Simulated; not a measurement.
The system is CrTe.

```
Cr Te
1.0
     3.55919    0.00000    0.00000
     0.00000    3.55919    0.00000
     0.00000    0.00000    3.55919
Cr Te
1 1
Direct
  0.00000 0.00000 0.00000
  0.50000 0.50000 0.50000
```

The cell comes from a database or a generator and needn't be the stable form of this composition.

- Program: an electronic-structure code
- Task: relaxation of cell and atoms
- Functional: PBE
- Dispersion: D4
- Potentials or basis: built-in PAW
- Cutoff: 420 eV (not typed: the program's choice for these potentials)
- k mesh: 6 × 6 × 6
- Occupations: fermi-dirac, width 0.05 eV
- Spin: collinear spin, ferromagnetic start
- Starting moments: [3.0, 0.0] μB

At the start: volume 22.54 Å³/atom.

Task: How do energy, volume and symmetry change on relaxing?

Result: It ends after 5 steps and the volume is 20.50 Å³/atom (-9.1 %); space group Pm-3m (No. 221, to 0.05 Å); moment 3.73 μB per cell.

The path:
```
step  energy change (eV)  largest force (eV/Å)  volume (Å³)
   1              0.0000                0.0000        45.09
   2             -0.0629                0.0000        40.50
   3             -0.0634                0.0000        40.84
   4             -0.0634                0.0000        40.99
   5             -0.0627                0.0000        40.99
```

Final structure:
```
Cr Te
1.0
     3.44795    0.00000    0.00000
     0.00000    3.44795    0.00000
     0.00000    0.00000    3.44795
Cr Te
1 1
Direct
  0.00000 0.00000 0.00000
  0.50000 0.50000 0.50000
```

Caveat: the plane-wave basis is chosen anew once the cell has moved, so the energies of steps on either side of that aren't comparable; a cell with one magnetic atom can't hold antiferromagnetic order, which such compounds often take; pairwise dispersion overbinds metals, which lowers pressure and volume.

The PBE+D4 cell relaxation behind this (2 atoms in its input) needed 6.1 s (wall time) on 2 threads of Arm Neoverse V2, with a peak memory of 0.33 GiB. Launch command: `dft run input.yaml --threads 2 --pin off --max-ram 5632MiB --backend cpu --events-out ev --progress --plain --runs-dir out`. The host was shared, and the program was a development build.
